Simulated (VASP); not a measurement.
Input of a VASP 6.6.1 run:

INCAR

```
SYSTEM = MoSe2
PREC     = Accurate       ! precision mode
ENCUT    = 520            ! plane-wave cutoff, eV
EDIFF    = 1E-7           ! SCF threshold, eV
ISMEAR   = -1             ! smearing method
SIGMA    = 0.05           ! smearing width, eV
LREAL    = .FALSE.        ! projectors in reciprocal space
LASPH    = .TRUE.         ! aspherical terms in the spheres
NELM     = 80             ! most SCF steps
ALGO     = Normal         ! electronic algorithm
ISIF     = 2              ! what is computed and relaxed
LWAVE    = .FALSE.        ! write WAVECAR
LCHARG   = .TRUE.         ! write CHGCAR
GGA      = PE             ! functional
LELF     = .TRUE.         ! ELF
LVHAR    = .TRUE.       
NBANDS   = 20             ! bands
```

The input KPOINTS:

```
regular mesh
0
G
  7 7 7
  0 0 0
```

Contents of POSCAR:

```
MoSe2
1.0
    0.0000000000      3.1126059700      3.1126059700
    3.1126059700      0.0000000000      3.1126059700
    3.1126059700      3.1126059700      0.0000000000
Mo Se
1 2
Direct
    0.0000000000      0.0000000000      0.0000000000
    0.7500000000      0.7500000000      0.7500000000
    0.2500000000      0.2500000000      0.2500000000
```

Potentials or basis: VASP PAW PBE potentials, release 64 (Mo_sv, Se).

Command:

```sh
$ cat potpaw_PBE.64/Mo_sv/POTCAR potpaw_PBE.64/Se/POTCAR > POTCAR
$ mpirun -np 1 vasp_std > vasp.out
```

Question: Estimate the pressure.

Answer: -1.6 GPa.

Question: What does it give for the band gap on the k mesh?

Answer: None (metal or under the smearing width).

Cost: the PBE single point behind this (3 atoms in its input) took 24 s (wall time) on one MPI rank of Intel Xeon Platinum 8488C (Sapphire Rapids). The host was shared, so the time is rough.
